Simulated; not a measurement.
Crystal: NaCrO2.

```
Na Cr O
1.0
     1.49906    0.86548    5.44216
    -1.49906    0.86548    5.44216
     0.00000   -1.73096    5.44216
Na Cr O
1 1 2
Direct
  0.50000 0.50000 0.50000
  0.00000 0.00000 0.00000
  0.26670 0.26670 0.26670
  0.73330 0.73330 0.73330
```

The cell was built by a generator and isn't the measured one.

* Program: an electronic-structure code
* Task: relaxation of cell and atoms
* Functional: PBEsol
* Potentials or basis: built-in PAW
* Cutoff: 420 eV (not typed: the program's choice for these potentials)
* k mesh: 7 × 7 × 7
* Occupations: fermi-dirac, width 0.05 eV
* Spin: collinear spin, ferromagnetic start
* Starting moments: [0.0, 3.0, 0.0, 0.0] μB

At the start: volume 10.59 Å³/atom.

**Question.** Where does the relaxation end?

**Answer.** It ends after 7 steps and the volume is 10.13 Å³/atom (-4.4 %); space group R-3m (No. 166, to 0.05 Å); moment 3.00 μB per cell.

The path:
| step | energy change (eV) | largest force (eV/Å) | volume (Å³) |
| --- | --- | --- | --- |
| 1 | 0.0000 | 0.8138 | 42.36 |
| 2 | -0.0715 | 0.2204 | 41.40 |
| 3 | -0.0860 | 0.0470 | 40.57 |
| 4 | -0.0860 | 0.0052 | 40.60 |
| 5 | -0.0805 | 0.0064 | 40.60 |
| 6 | -0.0810 | 0.0018 | 40.51 |
| 7 | -0.0805 | 0.0018 | 40.51 |

Final structure:
```cif
data_structure
_symmetry_space_group_name_H-M 'P 1'
_symmetry_Int_Tables_number 1
_cell_length_a 5.5293
_cell_length_b 5.5293
_cell_length_c 5.5293
_cell_angle_alpha 31.309
_cell_angle_beta 31.309
_cell_angle_gamma 31.309
_cell_volume 40.51
loop_
_atom_site_label
_atom_site_type_symbol
_atom_site_fract_x
_atom_site_fract_y
_atom_site_fract_z
_atom_site_occupancy
Na1 Na 0.50000 0.50000 0.50000 1
Cr1 Cr 0.00000 0.00000 0.00000 1
O1 O 0.26828 0.26828 0.26828 1
O2 O 0.73172 0.73172 0.73172 1
```

Caveat: the plane-wave basis is chosen anew once the cell has moved, so the energies of steps on either side of that aren't comparable; the pressure holds a Pulay correction of +0.7 GPa for the finite cutoff; a cell with one magnetic atom can't hold antiferromagnetic order, which such compounds often take; the PAW data sets come from PBE, with cores solved anew for the run's functional, which leaves a small shift of forces and pressure.

The PBEsol cell relaxation behind this (4 atoms in its input) took 22 s (wall time) on 2 threads of Arm Neoverse V1, with a peak memory of 0.38 GiB. Command: `dft run input.yaml --threads 2 --pin off --max-ram 5632MiB --backend cpu --events-out ev --progress --plain --runs-dir out`. The host was shared, so the time is rough. The program was a development build.
